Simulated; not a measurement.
Level of theory: DFT PBE, scalar-relativistic, plane waves, PAW. Settings: cutoff 420 eV, Γ-centred meshes spaced at most about 0.3 Å⁻¹, and about 0.25 Å⁻¹ or finer for metals (2π included), Gaussian smearing. Spin is collinear in cells that carry moments; the others ran without spin or lost their moments.

Each guess is relaxed in cell and atoms at zero pressure, on a coarse mesh first where it starts far from rest and then on a converged one. The steps can't lower the symmetry of the start, but it can rise. Energies are static (0 K, no zero-point motion).

Two unrelaxed guesses for TiW3C4:

Guess 1.

```
CELL_PARAMETERS angstrom
3.26348 0.00000 0.00000
-1.63174 2.82626 0.00000
0.00000 0.00000 12.74000
ATOMIC_POSITIONS crystal
Ti 0.00000 0.00000 0.00000
W 0.00000 0.00000 0.75000
W 0.00000 0.00000 0.25000
W 0.00000 0.00000 0.50000
C 0.66667 0.33333 0.87500
C 0.66667 0.33333 0.12500
C 0.66667 0.33333 0.37500
C 0.66667 0.33333 0.62500
```

Guess 2.

```
CELL_PARAMETERS angstrom
3.46343 0.00000 0.00000
0.00000 3.46343 0.00000
0.00000 0.00000 9.79605
ATOMIC_POSITIONS crystal
Ti 0.50000 0.50000 0.50000
W 0.00000 0.00000 0.75000
W 0.50000 0.50000 0.00000
W 0.00000 0.00000 0.25000
C 0.00000 0.00000 0.00000
C 0.50000 0.50000 0.25000
C 0.00000 0.00000 0.50000
C 0.50000 0.50000 0.75000
```

Question: Do they relax into the same structure? If not, which is lower?

Answer: No. Guess 1 ends lower, by 84 meV/atom. Guess 1: P-6m2 at 14.7 Å³/atom → P-6m2 at 10.6 Å³/atom; Guess 2: P4/mmm at 14.7 Å³/atom → P4/mmm at 10.4 Å³/atom. Counting C atoms around Ti and W (those within 1.25 times the shortest such distance or 1.15 times the sum of covalent radii), the end of guess 1 and the end of guess 2 both have Ti 6, W 6. End of guess 1. Conventional cell: a = 2.940 Å, c = 11.303 Å. Ti has 6 C at 2.24 Å, 2 W at 2.80 Å and 6 Ti at 2.94 Å; W on a site of symmetry 3m is surrounded by 6 C at 2.16–2.23 Å, 1 Ti at 2.80 Å and 7 W at 2.85–2.94 Å; C on its first site is surrounded by 3 W at 2.16 Å and 3 Ti at 2.24 Å; 2 more sites not described. End of guess 2. Conventional cell: a = 3.090 Å, c = 8.695 Å. Ti is surrounded by 6 C at 2.15–2.19 Å and 8 W at 3.04 Å; W on a site of symmetry 4mm has 6 C at 2.11–2.24 Å and 4 Ti at 3.04 Å; C on a site of symmetry 4/mmm has 6 W at 2.19–2.24 Å; 3 more sites not described.

Ends held by symmetry can be saddle points. Spin–orbit coupling, which can matter for W, is left out. The magnetic state reached may not be the lowest. Some structure types and database cells were kept out of the candidates from the start, so a known form may be missing.
